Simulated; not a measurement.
## Two states of FeO

```
Fe O
1.0
     4.43568    2.21784    2.21784
     2.21784    4.43568    2.21784
     2.21784    2.21784    4.43568
Fe O
2 2
Cartesian
  0.0000 0.0000 0.0000
  4.4357 4.4357 4.4357
  2.2178 2.2178 2.2178
  6.6535 6.6535 6.6535
```

Single point with PBE, with U_eff = 5.3 eV on Fe d (all-electron-ortho-atomic projectors). Cutoff 420 eV, PAW datasets, 7×7×7 Γ-centred k mesh, fermi-dirac filling (width 0.1 eV).

State A: Fe1 up, Fe2 up (collinear spin). State B: Fe1 up, Fe2 down (collinear spin).

Task: Which state is lower, and how do they differ?

Result: State B is lower by 15.3 meV an atom at zero smearing.

| state | free energy (meV/atom) | largest moment in a small sphere (μB) | net moment (μB/cell) | gap on mesh (eV) | pressure (GPa) | largest force (eV/Å) |
| --- | --- | --- | --- | --- | --- | --- |
| A | 15.3 | 3.54 | 8.00 | 0.83 | -1.1 | 0.29 |
| B | 0.0 | 3.50 | 0.00 | 1.89 | -2.1 | 0.26 |

Origin: a known structure type with other elements, at an estimated volume, so it need not be a known compound. Caveats: gaps of Fe, Co and Ni magnets come out low on these datasets; the state breaks the symmetry of the cell; an odd or shifted mesh can miss the band edges, so this level's true gap may be smaller.

Of two timed runs behind this (inputs of 4 atoms), the shorter took 3 min of wall time and the longer 3.9 min, on one thread (processor not recorded). The program was a development build.
